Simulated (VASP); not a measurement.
# ZrB (Pmm2) in VASP: notebook

The runs below take ZrB through relaxation of cell and atoms, relaxation of the atoms, single point, with PBE, RPBE, revPBE+D3(BJ), HSE06.

All numbers are computed with VASP 6.6.1; they aren't measurements. Logs are shortened: lines on timing, memory, paths and dates and some standing lists are left out, and cuts for length are marked.

## Step 1: Starting point

Symmetry: Pmm2, No. 25, orthorhombic system. The conventional cell has a = 3.306 Å, b = 3.355 Å, c = 2.943 Å, α = 90.00°, β = 90.00°, γ = 90.00°. Zr (site symmetry mm2) is surrounded by 8 B at 2.60 to 2.99 Å and 2 Zr at 2.94 Å. B (site symmetry mm2) has 8 Zr at 2.60 to 2.99 Å and 2 B at 2.94 Å as nearest neighbours.

The cell was built by a generator and needn't be a form met in nature.

## Step 2: Relaxation of cell and atoms, PBE

INCAR

```
ALGO = Normal
EDIFF = 1E-6
EDIFFG = -0.01
ENCUT = 600
GGA = PE
IBRION = 2
ISIF = 3
ISMEAR = 0
LASPH = True
LCHARG = False
LREAL = False
LWAVE = False
NELM = 100
NSW = 60
PREC = Accurate
SIGMA = 0.05
```

KPOINTS

```
k-points
0
Gamma
  8 8 9
```

POSCAR

```
ZrB
1.0
    3.3062878900      0.0000000000      0.0000000000
    0.0000000000      3.3548418900      0.0000000000
    0.0000000000      0.0000000000      2.9433425900
Zr B
1 1
Direct
    0.0000000000      0.5000000000      0.1430201400
    0.5000000000      0.0000000000      0.7684669200
```

Potentials or basis: VASP PAW PBE potentials, release 64 (Zr_sv, B).

The run is started by

```
> cat potpaw_PBE.64/Zr_sv/POTCAR potpaw_PBE.64/B/POTCAR > POTCAR
> mpirun -np 1 vasp_std > vasp.out
```

OUTCAR:

```text
EDIFF = 1E-6
   EDIFFG = -0.01
   ENCUT = 600
   GGA = PE
   IBRION = 2
   ISIF = 3
   ISMEAR = 0
   LASPH = True
   LREAL = False
   NELM = 100
   NSW = 60
   PREC = Accurate

 ion  position               nearest neighbor table
   1  0.000  0.500  0.143-   2 2.60   2 2.60   2 2.60   2 2.60   2 2.99   2 2.99   2 2.99   2 2.99

   2  0.500  0.000  0.768-   1 2.60   1 2.60   1 2.60   1 2.60   1 2.99   1 2.99   1 2.99   1 2.99

  LATTYP: Found a simple orthorhombic cell.
 ALAT       =     2.9433425900
 B/A-ratio  =     1.1233105861
 C/A-ratio  =     1.1398067970

  Lattice vectors:

 A1 = (   0.0000000000,   0.0000000000,   2.9433425900)
 A2 = (   3.3062878900,   0.0000000000,   0.0000000000)
 A3 = (   0.0000000000,   3.3548418900,   0.0000000000)

Analysis of symmetry for initial positions (statically):
=====================================================================
 Subroutine PRICEL returns:
 Original cell was already a primitive cell.

 Routine SETGRP: Setting up the symmetry group for a
 simple orthorhombic supercell.

 Subroutine GETGRP returns: Found  4 space group operations
 (whereof  4 operations were pure point group operations)
 out of a pool of  8 trial point group operations.

The static configuration has the point symmetry C_2v.

Analysis of symmetry for dynamics (positions and initial velocities):
=====================================================================
 Subroutine PRICEL returns:
 Original cell was already a primitive cell.

 Routine SETGRP: Setting up the symmetry group for a
 simple orthorhombic supercell.

 Subroutine GETGRP returns: Found  4 space group operations
 (whereof  4 operations were pure point group operations)
 out of a pool of  8 trial point group operations.

The dynamic configuration has the point symmetry C_2v.

 Subroutine INISYM returns: Found  4 space group operations
 (whereof  4 operations are pure point group operations),
 and found     1 'primitive' translations

----------------------------------------------------------------------------------------

                                     Primitive cell

  volume of cell :      32.6478

  direct lattice vectors                    reciprocal lattice vectors
     3.306287890  0.000000000  0.000000000     0.302454001  0.000000000  0.000000000
     0.000000000  3.354841890  0.000000000     0.000000000  0.298076641  0.000000000
     0.000000000  0.000000000  2.943342590     0.000000000  0.000000000  0.339749781

  length of vectors
     3.306287890  3.354841890  2.943342590     0.302454001  0.298076641  0.339749781

  position of ions in fractional coordinates (direct lattice)
     0.000000000  0.500000000  0.143020140
     0.500000000  0.000000000  0.768466920

  ion indices of the primitive-cell ions
   primitive index   ion index
                 1           1
                 2           2

----------------------------------------------------------------------------------------

 KPOINTS: k-points

Automatic generation of k-mesh.
 Grid dimensions read from file:
 generate k-points for:    8    8    9

 Generating k-lattice:

  Cartesian coordinates                     Fractional coordinates (reciprocal lattice)
     0.037806750  0.000000000  0.000000000     0.125000000  0.000000000  0.000000000
     0.000000000  0.037259580  0.000000000     0.000000000  0.125000000  0.000000000
     0.000000000  0.000000000  0.037749976     0.000000000  0.000000000  0.111111111

  Length of vectors
     0.037806750  0.037259580  0.037749976

  Shift w.r.t. Gamma in fractional coordinates (k-lattice)
     0.000000000  0.000000000  0.000000000

 Subroutine IBZKPT returns following result:
 ===========================================

 Found    125 irreducible k-points:

 Following reciprocal coordinates:
            Coordinates               Weight
  0.000000  0.000000  0.000000      1.000000
  0.125000  0.000000  0.000000      2.000000
  0.250000  0.000000  0.000000      2.000000
  0.375000  0.000000  0.000000      2.000000
  0.500000  0.000000  0.000000      1.000000
  0.000000  0.125000  0.000000      2.000000
[... 16 lines left out ...]
  0.250000  0.500000  0.000000      2.000000
  0.375000  0.500000  0.000000      2.000000
 [... further k-points ...]
   k-points           NKPTS =    125   k-points in BZ     NKDIM =    125   number of bands    NBANDS=     11
   number of dos      NEDOS =    301   number of ions     NIONS =      2
   total plane-waves  NPLWV =  18816
   dimension x,y,z NGX =    28 NGY =   28 NGZ =   24
   dimension x,y,z NGXF=    56 NGYF=   56 NGZF=   48
   ions per type =               1   1
   NGX,Y,Z   is equivalent  to a cutoff of  14.08, 13.88, 13.56 a.u.
   NGXF,Y,Z  is equivalent  to a cutoff of  28.16, 27.75, 27.11 a.u.
 SYSTEM =  unknown system
   PREC   = accura    normal or accurate (medium, high low for compatibility)
   ISTART =      0    job   : 0-new  1-cont  2-samecut
   ICHARG =      2    charge: 1-file 2-atom 10-const
   ISPIN  =      1    spin polarized calculation?
   LNONCOLLINEAR =      F non collinear calculations
   LSORBIT =      F    spin-orbit coupling
   LASPH  =      T    aspherical Exc in radial PAW
   ENCUT  =  600.0 eV  44.10 Ry    6.64 a.u.   6.60  6.70  5.88*2*pi/ulx,y,z
   NELM   =    100;   NELMIN=  2; NELMDL= -5     # of ELM steps
   EDIFF  = 0.1E-05   stopping-criterion for ELM
   LREAL  =      F    real-space projection
   EDIFFG = -.1E-01   stopping-criterion for IOM
   NSW    =     60    number of steps for IOM
   IBRION =      2    ionic relax: 0-MD 1-quasi-New 2-CG
   NFREE  =      1    steps in history (QN), initial steepest desc. (CG)
   ISIF   =      3    stress and relaxation
   ISYM   =      2    0-nonsym 1-usesym 2-fastsym
   POTIM  = 0.5000    time-step for ionic-motion
   TEBEG  =    0.0;   TEEND  =   0.0 temperature during run
   PSTRESS=    0.0 pullay stress
   NELECT =      15.0000    total number of electrons
   NUPDOWN=      -1.0000    fix difference up-down
   EMIN   =  10.00;   EMAX   =-10.00  energy-range for DOS
   EFERMI =   0.00;   METHOD = LEGACY
   ISMEAR =     0;   SIGMA  =   0.05  broadening in eV -4-tet -1-fermi 0-gaus
   EFERMI_NEDOS =   21; number of points for ismear=-14 and -15
   IALGO  =     38    algorithm
   IMIX   =      4    mixing-type and parameters
     AMIX     =   0.40;   BMIX     =  1.00
     AMIX_MAG =   1.60;   BMIX_MAG =  1.00
  volume/ion in A,a.u.               =      16.32       110.16
  Fermi-wavevector in a.u.,A,eV,Ry     =   1.263244  2.387186 21.711995  1.595787
  Thomas-Fermi vector in A             =   2.396611
   LORBIT       =      0    0 simple, 1 ext, 2 COOP (PROOUT), +10 PAW based schemes
   GGA     = PE    functional components
   LHFCALC =     F    Hartree Fock is set to
   AEXX    =    0.0000 exact exchange contribution
   IVDW    =     0    specifies the selected vdW correction
   LEPSILON=     F    determine dielectric tensor
   LRPA    =     F    only Hartree local field effects (RPA)
 conjugate gradient relaxation of ions
 non-spin polarized calculation
 Gauss-broadening in eV      SIGMA  =   0.05
  energy-cutoff  :      600.00
  volume of cell :       32.65
 maximum number of plane-waves:      1110
 NGX is ok and might be reduce to    28
   NGX = 13   NGY = 13   NGZ = 11

--------------------------------------- Ionic step        1  -------------------------------------------

 number of electron      15.0000000 magnetization

 Free energy of the ion-electron system (eV)
  ---------------------------------------------------
  ext. energy  EPLUGINS =         0.00000000
  ---------------------------------------------------
  free energy    TOTEN  =       -14.72666380 eV

  energy without entropy =      -14.72416649  energy(sigma->0) =      -14.72541514

------------------------ aborting loop because EDIFF is reached ----------------------------------------

  FORCE on cell =-STRESS in cart. coord.  units (eV):
  Direction    XX          YY          ZZ          XY          YZ          ZX
  --------------------------------------------------------------------------------------
  -------------------------------------------------------------------------------------
  Total       -3.3024735     -3.0698861     -3.5060097      0.0000000      0.0000000      0.0000000
  in kB     -162.0676674   -150.6535293   -172.0561342      0.0000000      0.0000000      0.0000000
  external PRESSURE =    -161.5924436 kB  Pullay stress =       0.0000000 kB
[... 21 lines left out ...]
  energy  without entropy=      -14.7241664870  energy(sigma->0) =      -14.72541514

--------------------------------------- Ionic step        2  -------------------------------------------

 number of electron      15.0000000 magnetization

 E-fermi :  10.2027     XC(G=0): -12.1959

 val. band max:       10.1998347673   @ k =   0.0000   0.2500   0.1111
 cond. band min:      10.2070493191   @ k =   0.3750   0.3750   0.1111
 fundamental gap:      0.0072145518
 Fermi energy:        10.2026962039

 k-point     1 :       0.0000    0.0000    0.0000
  band No.  band energies     occupation
      1     -38.0267      2.00000
      2     -15.7919      2.00000
      3     -15.7360      2.00000
      4     -14.9879      2.00000
      5       0.4231      2.00000
      6       8.0099      2.00000
      7       8.1622      2.00000
      8      12.0199      0.00000
      9      12.3295      0.00000
     10      14.3879      0.00000
     11      15.7906      0.00000
[... 387 lines left out ...]
  FREE ENERGIE OF THE ION-ELECTRON SYSTEM (eV)
  ---------------------------------------------------
  free  energy   TOTEN  =       -14.9848627974 eV

  energy  without entropy=      -14.9823930094  energy(sigma->0) =      -14.98362790

[... ionic steps 4 to 12 ...]

--------------------------------------- Ionic step       13  -------------------------------------------

 number of electron      15.0000000 magnetization

------------------------ aborting loop because EDIFF is reached ----------------------------------------

  FORCE on cell =-STRESS in cart. coord.  units (eV):
  Direction    XX          YY          ZZ          XY          YZ          ZX
  --------------------------------------------------------------------------------------
  -------------------------------------------------------------------------------------
  Total       -0.0377358     -0.0240973     -0.0196689      0.0000000      0.0000000      0.0000000
  in kB       -2.2004236     -1.4051447     -1.1469183      0.0000000      0.0000000      0.0000000
  external PRESSURE =      -1.5841622 kB  Pullay stress =       0.0000000 kB
[... 57 lines left out ...]
  energy  without entropy=      -15.1204258246  energy(sigma->0) =      -15.12093188

--------------------------------------- Ionic step       15  -------------------------------------------

 number of electron      15.0000000 magnetization

 Free energy of the ion-electron system (eV)
  ---------------------------------------------------
  ext. energy  EPLUGINS =         0.00000000
  ---------------------------------------------------
  free energy    TOTEN  =       -15.12145134 eV

  energy without entropy =      -15.12046878  energy(sigma->0) =      -15.12096006

 E-fermi :   9.3962     XC(G=0): -11.8640

 val. band max:        9.3697064608   @ k =   0.0000   0.0000   0.4444
 cond. band min:       9.4118574589   @ k =   0.5000   0.2500   0.4444
 fundamental gap:      0.0421509982
 Fermi energy:         9.3961713893

 k-point     1 :       0.0000    0.0000    0.0000
  band No.  band energies     occupation
      1     -39.0701      2.00000
      2     -16.9015      2.00000
      3     -16.8727      2.00000
      4     -15.9949      2.00000
      5      -0.2072      2.00000
      6       7.5458      2.00000
      7       7.5951      2.00000
      8      10.9748      0.00000
      9      11.1933      0.00000
     10      13.0574      0.00000
     11      14.2445      0.00000
[... 351 lines left out ...]
  FREE ENERGIE OF THE ION-ELECTRON SYSTEM (eV)
  ---------------------------------------------------
  free  energy   TOTEN  =       -15.1214513371 eV

  energy  without entropy=      -15.1204687807  energy(sigma->0) =      -15.12096006

 reached required accuracy - stopping structural energy minimisation
```

It took 11 min on 1 thread of AMD EPYC 7R43 (Zen 3), shared host; peak memory 0.16 GiB.

What came out:

```yaml
Free_energy: -15.1215 eV
Relaxed_volume: 13.73 Å³/atom
Relaxed_cell: a = 3.165 Å, b = 3.213 Å, c = 2.699 Å, α = 90.00°, β = 90.00°, γ = 90.00°
Space_group_after_relaxing_to_0.05_Å: P4/mmm (No. 123)
Energy_gained_by_relaxing: 197.4 meV/atom
Ionic_steps: 15
Pressure_after_relaxing: 0.0 GPa
Largest_force_after_relaxing: 0.005 eV/Å
Band_gap_on_the_k_mesh: none (metal or under the smearing width)
```

Forces on the atoms (eV/Å):
```
Zr   0.000  0.000  0.005
B    0.000  0.000 -0.005
```

Step by step:
| step | energy change (eV) | largest force (eV/Å) | pressure (GPa) | volume (Å³) |
| --- | --- | --- | --- | --- |
| 1 | 0.0000 | 0.2144 | -16.16 | 32.65 |
| 2 | -0.1229 | 1.1735 | 18.40 | 25.47 |
| 3 | -0.2582 | 0.7508 | 0.27 | 28.18 |
| 4 | -0.3117 | 0.6199 | 0.53 | 27.82 |
| 5 | -0.3505 | 0.2424 | 4.26 | 26.85 |
| 6 | -0.3575 | 0.3747 | 2.75 | 27.14 |
| 7 | -0.3880 | 0.1107 | -2.10 | 27.85 |
| 8 | -0.3882 | 0.0950 | -2.41 | 27.90 |
| 9 | -0.3938 | 0.0037 | 0.92 | 27.29 |
| 10 | -0.3944 | 0.0261 | 0.10 | 27.43 |
| 11 | -0.3947 | 0.0135 | 0.13 | 27.43 |
| 12 | -0.3947 | 0.0098 | 0.15 | 27.42 |
| 13 | -0.3948 | 0.0064 | -0.16 | 27.48 |
| 14 | -0.3948 | 0.0074 | -0.07 | 27.46 |
| 15 | -0.3948 | 0.0050 | -0.04 | 27.45 |

Final structure:
```yaml
crystal:
  lattice:
    - [3.16542, 0.00000, 0.00000]
    - [0.00000, 3.21332, 0.00000]
    - [0.00000, 0.00000, 2.69891]
  atoms:
    - { symbol: Zr, position: [0.00000, 0.50000, 0.20534] }
    - { symbol: B, position: [0.50000, 0.00000, 0.70615] }
```

Caveat: the volume moved by over 15 % at a fixed basis, so the end points are rough.

## Step 3: Relaxation of the atoms, RPBE

INCAR

```
ALGO = Fast
EDIFF = 1E-6
EDIFFG = -0.02
ENCUT = 520
GGA = RP
IBRION = 2
ISIF = 2
ISMEAR = 0
LASPH = True
LCHARG = False
LREAL = False
LWAVE = False
NELM = 100
NSW = 40
PREC = Accurate
SIGMA = 0.05
```

KPOINTS is that of step 2.

POSCAR is that of step 2.

Potentials or basis: VASP PAW PBE potentials, release 64 (Zr_sv, B).

The run is started by

```
> cat potpaw_PBE.64/Zr_sv/POTCAR potpaw_PBE.64/B/POTCAR > POTCAR
> mpirun -np 1 vasp_std > vasp.out
```

OUTCAR:

```text
EDIFF = 1E-6
   EDIFFG = -0.02
   ENCUT = 520
   GGA = RP
   IBRION = 2
   ISIF = 2
   ISMEAR = 0
   LASPH = True
   LREAL = False
   NELM = 100
   NSW = 40
   PREC = Accurate

 ion  position               nearest neighbor table
   1  0.000  0.500  0.143-   2 2.60   2 2.60   2 2.60   2 2.60   2 2.99   2 2.99   2 2.99   2 2.99

   2  0.500  0.000  0.768-   1 2.60   1 2.60   1 2.60   1 2.60   1 2.99   1 2.99   1 2.99   1 2.99

  LATTYP: Found a simple orthorhombic cell.
 ALAT       =     2.9433425900
 B/A-ratio  =     1.1233105861
 C/A-ratio  =     1.1398067970

  Lattice vectors:

 A1 = (   0.0000000000,   0.0000000000,   2.9433425900)
 A2 = (   3.3062878900,   0.0000000000,   0.0000000000)
 A3 = (   0.0000000000,   3.3548418900,   0.0000000000)

Analysis of symmetry for initial positions (statically):
[... 372 lines left out ...]
 fundamental gap:      0.0199485659
 Fermi energy:         7.7472529984

 k-point     1 :       0.0000    0.0000    0.0000
  band No.  band energies     occupation
      1     -41.2724      2.00000
      2     -19.1496      2.00000
      3     -19.1324      2.00000
      4     -18.6788      2.00000
      5      -1.2423      2.00000
      6       6.2313      2.00000
      7       6.3077      2.00000
      8       9.2460      0.00000
      9       9.4505      0.00000
     10      10.8847      0.00000
     11      11.4439      0.00000
[... 309 lines left out ...]
 k-point    24 :       0.3750    0.5000    0.0000
  band No.  band energies     occupation
      1     -41.2169      2.00000
      2     -19.4609      2.00000
      3     -19.4333      2.00000
      4     -18.6261      2.00000
      5       0.9250      2.00000
      6       5.1071      2.00000
      7       5.9962      2.00000
      8       7.0149      2.00000
      9      10.3067      0.00000
     10      10.9625      0.00000
     11      13.0278      0.00000

 [... further k-points ...]
[... 5 lines left out ...]
  --------------------------------------------------------------------------------------
  -------------------------------------------------------------------------------------
  Total       -3.2893421     -3.0173543     -4.0055487      0.0000000      0.0000000      0.0000000
  in kB     -161.4232526   -148.0755517   -196.5708269      0.0000000      0.0000000      0.0000000
  external PRESSURE =    -168.6898771 kB  Pullay stress =       0.0000000 kB
[... 17 lines left out ...]
  FREE ENERGIE OF THE ION-ELECTRON SYSTEM (eV)
  ---------------------------------------------------
  free  energy   TOTEN  =       -14.0901376078 eV

  energy  without entropy=      -14.0888694381  energy(sigma->0) =      -14.08950352

 reached required accuracy - stopping structural energy minimisation
```

OSZICAR:

```text
N       E                     dE             d eps       ncg     rms          rms(c)
DAV:   1     0.925511610212E+02    0.92551E+02   -0.78978E+03  2750   0.126E+03
DAV:   2    -0.941683773958E+01   -0.10197E+03   -0.98526E+02  3079   0.318E+02
DAV:   3    -0.156681906170E+02   -0.62514E+01   -0.61337E+01  5400   0.645E+01
[... 71 lines left out ...]
RMM:   7    -0.140901261710E+02   -0.14499E-04   -0.13035E-04  3785   0.617E-02    0.554E-03
RMM:   8    -0.140901326667E+02   -0.64957E-05   -0.55306E-05  3378   0.374E-02    0.172E-03
RMM:   9    -0.140901354256E+02   -0.27589E-05   -0.26965E-05  2915   0.251E-02    0.962E-04
RMM:  10    -0.140901368821E+02   -0.14565E-05   -0.13642E-05  2597   0.179E-02    0.856E-04
RMM:  11    -0.140901376078E+02   -0.72567E-06   -0.75398E-06  2263   0.141E-02
   6 F= -.14090138E+02 E0= -.14089504E+02  d E =-.336089E-01
```

Wall time 7.1 min (1 thread of AMD EPYC 7R43 (Zen 3), shared host); peak memory 0.15 GiB.

Results:

| Property | Result |
| --- | --- |
| Free energy | -14.0901 eV |
| Energy gained by relaxing | 16.8 meV/atom |
| Ionic steps | 6 |
| Pressure after relaxing | -16.9 GPa |
| Largest force after relaxing | 0.010 eV/Å |
| Band gap on the k mesh | none (metal or under the smearing width) |

Forces on the atoms (eV/Å):
```
Zr   0.000  0.000 -0.010
B    0.000  0.000  0.010
```

Stress tensor (GPa, compression positive):
```
-16.14   0.00   0.00
  0.00 -14.81   0.00
  0.00   0.00 -19.66
```

Step by step:
| step | energy change (eV) | largest force (eV/Å) | pressure (GPa) |
| --- | --- | --- | --- |
| 1 | 0.0000 | 0.2433 | -13.96 |
| 2 | -0.0055 | 0.2207 | -14.29 |
| 3 | -0.0186 | 0.1504 | -15.20 |
| 4 | -0.0309 | 0.0419 | -16.49 |
| 5 | -0.0327 | 0.0239 | -16.75 |
| 6 | -0.0336 | 0.0096 | -16.87 |

Final structure:
```xyz
2
Lattice="3.3063 0.0000 0.0000 0.0000 3.3548 0.0000 0.0000 0.0000 2.9433" Properties=species:S:1:pos:R:3 pbc="T T T"
Zr    0.0000    1.6774    0.6199
B     1.6531    0.0000    2.0629
```

Caveat: the PAW data sets were made with another functional, which shifts forces and pressure a little.

[end of part 1 of 2]
